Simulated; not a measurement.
An input:

```yaml
crystal:
  lattice:
    - [-2.6859639628, 2.6859639628, 2.6859639628]
    - [2.6859639628, -2.6859639628, 2.6859639628]
    - [2.6859639628, 2.6859639628, -2.6859639628]
  atoms:
    - { symbol: Rb, position: [0.0, 0.0, 0.0] }
hamiltonian:
  xc: lda
  pseudopotentials:
    kind: paw
    paw:
      Rb: "pseudopotentials/Rb.paw"
basis:
  ecutwfc: 420
  fft_grid_basis: typed
kpoints:
  mp_grid: { grid: [14, 14, 14], shift: [0, 0, 0] }
magnetization:
  spin_polarized: false
scf:
  occupations: { method: fermi_dirac, width: 0.1 }
output:
  stress: true
```

and its output:

```
Warning: the record states the generating functional pbe (its physics header spells it `PBE`), which answers neither for hamiltonian.xc's functional nor for the lda family's — results may be inconsistent (PPs are generated against a specific XC)
Engine: dft, x86_64-unknown-linux-gnu
Pseudopotentials: kind: paw
Pseudopotential: Rb, paw, valence charge 9, recommended cutoff 420 eV (normal) 
Functional definition: SPW92
  exchange = slater_x
  correlation = pw_c
Crystal: 1 atoms, lattice volume = 77.510 Å³
Basis set: ecut = 420 eV, 1505 PW (Γ)
Bands: 9, of which v1, the nominal top of the filled ones, is band 5 counted from 1 (4 counted from 0)
Symmetry: 48 space group operations
Space group: Im-3m (ITA 229), of the structure as read, at distance tolerance 4.3e-5 Å
k-points: 104 of 2744
Non-local potential: Rb, projectors of the file, l = 0: 3, l = 1: 2, l = 2: 2
PAW form: soft (Blöchl's): semilocal exchange-correlation on the pseudo side does not see the compensation charge
PAW frozen core: Rb, regenerated for the run's functional, and the local potential with it (the file was generated under x = pbe(κ = 0.804, μ = 0.2195149727645171), c = pbe(β = 0.06672455060314922))
PAW one-centre angular grid: Rb, 110 points (default); XC on 64 Gauss nodes
Initial density: superposition of atomic densities (neutral atoms: chi_scale 0, normalization atom), corrected by the library's trained network
Initial wavefunctions: pseudopotential atomic-orbital guess
Functional: x = slater, c = lda
SCF iter   1: F=—  HF=-3170.770839 eV  |F-HF|=—  |Δ(HF+E_count)|=         —  Δρ=2.80e-3  dr2=2.36e-3  ethr=1.77e-3  ⟨swp⟩=6.7  Hψ=7805  notcnv=0
SCF iter   2: F=—  HF=-3170.770757 eV  |F-HF|=—  |Δ(HF+E_count)|=   8.27e-5  Δρ=1.45e-3  dr2=6.69e-4  ethr=2.62e-5  ⟨swp⟩=2.1  Hψ=2046  notcnv=0
SCF iter   3: F=—  HF=-3170.770773 eV  |F-HF|=—  |Δ(HF+E_count)|=   1.60e-5  Δρ=1.62e-4  dr2=2.44e-5  ethr=7.44e-6  ⟨swp⟩=2.2  Hψ=1427  notcnv=0
SCF iter   4: F=—  HF=-3170.770785 eV  |F-HF|=—  |Δ(HF+E_count)|=   1.25e-5  Δρ=7.85e-5  dr2=3.95e-6  ethr=2.71e-7  ⟨swp⟩=2.0  Hψ=1408  notcnv=0
SCF iter   5: F=—  HF=-3170.770786 eV  |F-HF|=—  |Δ(HF+E_count)|=   1.28e-6  Δρ=2.72e-5  dr2=7.76e-7  ethr=4.39e-8  ⟨swp⟩=1.9  Hψ=1116  notcnv=0
SCF iter   6: F=-3170.770786 eV  HF=-3170.770786 eV  |F-HF|=2.79e-8  |Δ(HF+E_count)|=   9.97e-8  Δρ=5.19e-6  dr2=5.34e-8  ethr=1.11e-9  ⟨swp⟩=3.0  Hψ=3598  notcnv=0
SCF 1 converged in 6 iterations: F = -3170.770786 eV  dr2 = 5.34e-8
SCF converged after 6 iterations
Free energy (F): -3170.770786 eV
Harris-Foulkes:  -3170.770786 eV  (|F-HF|=2.79e-8)
Internal energy: -3170.741583 eV  (E = F + TS)
E sigma→0 (E₀):  -3170.756185 eV
Entropy (-TS):   -0.029203 eV (-29.203 meV/atom)
Fermi energy:    2.425745 eV
--- Per-component energies (eV) ---
  E_band       = -113.704756
  E_kinetic    = 191.202436
  E_local      = -679.304129  (includes V_loc(G=0)·N_el)
  E_nonlocal   = 178.052477
  E_hartree    = 185.363824
  E_xc         = -127.581070
  E_vxc        = -134.445329  (∫ρ·V_xc dr)
  E_paw        = -2523.664999  (= ΣΔE_a)
  E_vpaw       = -39.932297  (= ΣTr[D̂ρ^β])
  E_aug_tail   = -0.000002  (compensation charges beyond the density's cutoff)
  E_ewald      = -395.081379
  E_core_change = 0.271259  (= ΣΔE_core)
  E_smearing   = -0.029203  (= −TS)
  E_closure    = -0.000000  (closes the sum)
  Σ components = -3170.770786   (vs F -3170.770786, Δ=0.00e0)
--- Stress (GPa, compression-positive) ---
        0.008825       0.000000      -0.000000
        0.000000       0.008825       0.000000
        0.000000       0.000000       0.008825
  P = ⅓ Tr σ = 0.0088 GPa (0.088 kbar)
```

Run time: a run of the calculation behind this needed 0.83 s of wall time on 4 threads (processor not recorded). The program was a development build.
